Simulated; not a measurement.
A generator proposed this cell of InGa₅N₆.

```
CELL_PARAMETERS angstrom
3.48752 0.00000 0.00000
-1.74376 3.02028 0.00000
0.00000 0.00000 17.08527
ATOMIC_POSITIONS crystal
In 0.00000 0.00000 0.50000
Ga 0.33333 0.66667 0.83333
Ga 0.66667 0.33333 0.66667
Ga 0.33333 0.66667 0.33333
Ga 0.66667 0.33333 0.16667
Ga 0.00000 0.00000 0.00000
N 0.66667 0.33333 0.91667
N 0.00000 0.00000 0.75000
N 0.33333 0.66667 0.58333
N 0.66667 0.33333 0.41667
N 0.00000 0.00000 0.25000
N 0.33333 0.66667 0.08333
```

Computed with DFT PBE, scalar-relativistic, plane waves, PAW. Cutoff 420 eV; k points 6×6×1 on the computed 12-atom cell (Γ-centred); Gaussian smearing, width 0.10 eV; no spin polarisation.

The zero of energy is the elements' standard structures at the same level (N₂ as a molecule); no fitted shifts are applied.

Problem. Estimate its pressure, forces and energy as it stands.

Solution. The pressure is -28.5 GPa (the mean over three directions, positive in compression), the largest force is 0.60 eV/Å, and the energy is +0.76 eV/atom against the elements. The shortest distance is 2.47 Å.

Problem. Is it a good guess?

Solution. A rough one: relaxing gains about 0.63 eV/atom in 13 ionic steps and ends at +0.121 eV/atom on the finer mesh. The symmetry stays P-3m1 (No. 164). The volume per atom shrinks by 31.5 %, from 15.0 to 10.3 Å³. The shortest distance goes from 2.47 Å (Ga–N and In–N) to 2.13 Å (Ga–N). Conventional cell: a = 3.070 Å, c = 15.091 Å. In has 6 N at 2.29 Å; around Ga on a site of symmetry 3m lie 6 N at 2.15–2.16 Å; around N on its first site lie 6 Ga at 2.15–2.16 Å; 4 more sites not described.

The last run used a 12×12×4 mesh (in the run's order of axes) for its 12-atom cell and Gaussian smearing of 0.02 eV. The relaxation can't lower the symmetry of the start, and the grade says only how near the guess is to its own end. Symmetry constrained the relaxation, so the result can be a saddle point.

Wall times with 12 atoms in the input, where recorded: PBE single point (2 runs), 10 to 42 s each; PBE cell relaxation (2 runs), 91 s to 5.5 min each. They ran on one thread of Intel Xeon at 2.5 GHz (Skylake/Cascade Lake). Launch command: `dft run input.yaml --threads 1 --pin off --max-ram 2560MiB --backend cpu --events-out ev --progress --plain --runs-dir out`. This isn't a like-for-like benchmark. The hosts were shared, and the program was a development build.
